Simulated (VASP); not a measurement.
Input of a VASP 6.6.1 run:

File INCAR:

```
SYSTEM = Si
ALGO = Fast
EDIFF = 1E-7
ENCUT = 520
GGA = PS
ISIF = 2
ISMEAR = 0
LASPH = .True.
LCHARG = .False.
LREAL = .False.
LWAVE = .False.
NBANDS = 11
NELM = 100
PREC = Accurate
SIGMA = 0.1
```

KPOINTS

```
k-points
0
Gamma
  8 8 8
  0 0 0
```

File POSCAR:

```
Si
1.0
   -2.3523076318      2.4494796554      1.3000576622
    2.3523076318     -2.4494796554      1.3000576622
    2.3523076318      2.4494796554     -1.3000576622
Si
2
Direct
    0.8456278866      0.5956278866      0.2500000000
    0.1543721134      0.4043721134      0.7500000000
```

Potentials or basis: VASP PAW PBE potentials, release 64 (Si).

Run with:

```bash
$ cat potpaw_PBE.64/Si/POTCAR > POTCAR
$ mpirun -np 1 vasp_std > vasp.out
```

Estimate the band gap on the k mesh.

none (metal or under the smearing width).

What does it give for the pressure?

0.2 GPa.

What does it give for the largest force?

0.043 eV/Å.

Stress tensor (GPa, compression positive):
```
-1.61  0.00  0.00
 0.00 -2.87  0.00
 0.00  0.00  5.00
```

Caveat: the PAW data sets were made with another functional, which shifts forces and pressure a little.

The PBEsol single point behind this (2 atoms in its input) took 19 s of wall time on one MPI rank of Intel Xeon Platinum 8488C (Sapphire Rapids). The host was shared, so the time is rough.
